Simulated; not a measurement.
Theory: DFT PBE, scalar-relativistic, plane waves, PAW. All cells share a 420 eV cutoff and Γ-centred k meshes spaced about 0.3 Å⁻¹ or finer (0.25 for metals, 2π included). No spin polarisation.

All energies are static (0 K, no zero-point motion).

Two forms of Mg3CdSe2O2 were relaxed alike.

A.

```cif
data_structure
_symmetry_space_group_name_H-M 'P-4m2'
_symmetry_Int_Tables_number 115
_cell_length_a 3.8898
_cell_length_b 3.8898
_cell_length_c 9.8137
_cell_angle_alpha 90.000
_cell_angle_beta 90.000
_cell_angle_gamma 90.000
_cell_volume 148.49
loop_
_atom_site_label
_atom_site_type_symbol
_atom_site_symmetry_multiplicity
_atom_site_Wyckoff_symbol
_atom_site_fract_x
_atom_site_fract_y
_atom_site_fract_z
_atom_site_occupancy
Mg1 Mg 1 a 0.00000 0.00000 0.00000 1
Mg2 Mg 2 f 0.50000 0.50000 0.84751 1
Cd1 Cd 1 d 0.00000 0.00000 0.50000 1
Se1 Se 2 g 0.50000 0.00000 0.67989 1
O1 O 2 g 0.50000 0.00000 0.06235 1
```

B.

```cif
data_structure
_symmetry_space_group_name_H-M 'P-4m2'
_symmetry_Int_Tables_number 115
_cell_length_a 4.1366
_cell_length_b 4.1366
_cell_length_c 10.2897
_cell_angle_alpha 90.000
_cell_angle_beta 90.000
_cell_angle_gamma 90.000
_cell_volume 176.07
loop_
_atom_site_label
_atom_site_type_symbol
_atom_site_symmetry_multiplicity
_atom_site_Wyckoff_symbol
_atom_site_fract_x
_atom_site_fract_y
_atom_site_fract_z
_atom_site_occupancy
Mg1 Mg 2 g 0.50000 0.00000 0.99640 1
Mg2 Mg 1 c 0.50000 0.50000 0.50000 1
Cd1 Cd 1 d 0.00000 0.00000 0.50000 1
Se1 Se 2 g 0.50000 0.00000 0.65968 1
O1 O 1 a 0.00000 0.00000 0.00000 1
O2 O 1 b 0.50000 0.50000 0.00000 1
```

Question: Which form is favoured at zero pressure, and by what margin per atom?

Answer: A is lower, by 144 meV/atom. A has space group P-4m2 (No. 115), 18.6 Å³/atom and a gap of 1.11 eV on its mesh; B has space group P-4m2 (No. 115), 22.0 Å³/atom and a gap of 0.99 eV. In A, Mg on a site of symmetry -4m2 is surrounded by 4 O at 2.04 Å; around Cd lie 4 Se at 2.63 Å; Se has 2 Mg at 2.55 Å and 2 Cd at 2.63 Å; around O lie 4 Mg at 2.04–2.14 Å; 1 more site not described. In B, around Mg on a site of symmetry 2mm lie 4 O at 2.07 Å; around Cd lie 4 Se at 2.64 Å and 4 Mg at 2.93 Å; Se is surrounded by 2 Cd at 2.64 Å and 2 Mg at 2.64 Å; around O on its first site lie 4 Mg at 2.07 Å; 2 more sites not described. Both come from trial cells of a structure search.

Weakly bound directions are ill-defined at this level, which has no dispersion term (P-4m2 at 22.0 Å³/atom), and this can change margins and order among such cells. Kohn–Sham gaps at this level usually fall short of measured ones. A has imaginary phonons (to 68i cm⁻¹), so it is a saddle point at this level. A kick in its own cell came back all the same. Other cells relaxed within their symmetry can be saddle points.

Wall times, where recorded: PBE cell relaxation (2 runs, 8 atoms), 2.8 to 8.1 min each on one thread; PBE phonon run, 32 min on 3 threads. They ran on Arm Neoverse V1. Launch command of the longest: `dft run input.yaml --threads 3 --pin off --max-ram 7680MiB --backend cpu --events-out ev --progress --plain --runs-dir out`. Each time covers all that its run computed. The hosts were shared, and the program was a development build.
